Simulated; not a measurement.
VAs, 2 atoms in the cell. Symmetry: Pm-3m, No. 221, cubic system. The conventional cell has a = 3.068 Å, b = 3.068 Å, c = 3.068 Å, α = 90.00°, β = 90.00°, γ = 90.00°. V (site symmetry m-3m) has 8 As at 2.66 Å as nearest neighbours. Around As (site symmetry m-3m) lie 8 V at 2.66 Å. The cell was built by a generator and needn't be a form met in nature.

```yaml
Program: an electronic-structure code
Task: single point
Functional: PBE
Potentials_or_basis: all-electron LAPW, scalar-relativistic
Cutoff: 249 eV (chosen from the basis error)
Basis_error_allowed: 0.001 eV/atom
k_mesh: 9 × 9 × 9
Occupations: fermi-dirac, width 0.05 eV
Spin: collinear spin, ferromagnetic start
Starting_moments: "[2.0, 0.0] μB"
```

Potentials or basis: all-electron LAPW, scalar-relativistic.

The run is started by

```bash
$ dft run input.yaml --threads 2 --pin off --max-ram 6144MiB --backend cpu --events-out ev --progress --plain --runs-dir out
```

Hardware: 2 threads of Arm Neoverse N1, with other jobs on the host.

Task: How long does it take, and how much memory?

Result: Wall time 23 s on 2 threads of Arm Neoverse N1 (shared host), peak memory 0.42 GiB. Counts: scf iterations 13, plane waves 251, k points 35, bands 23.
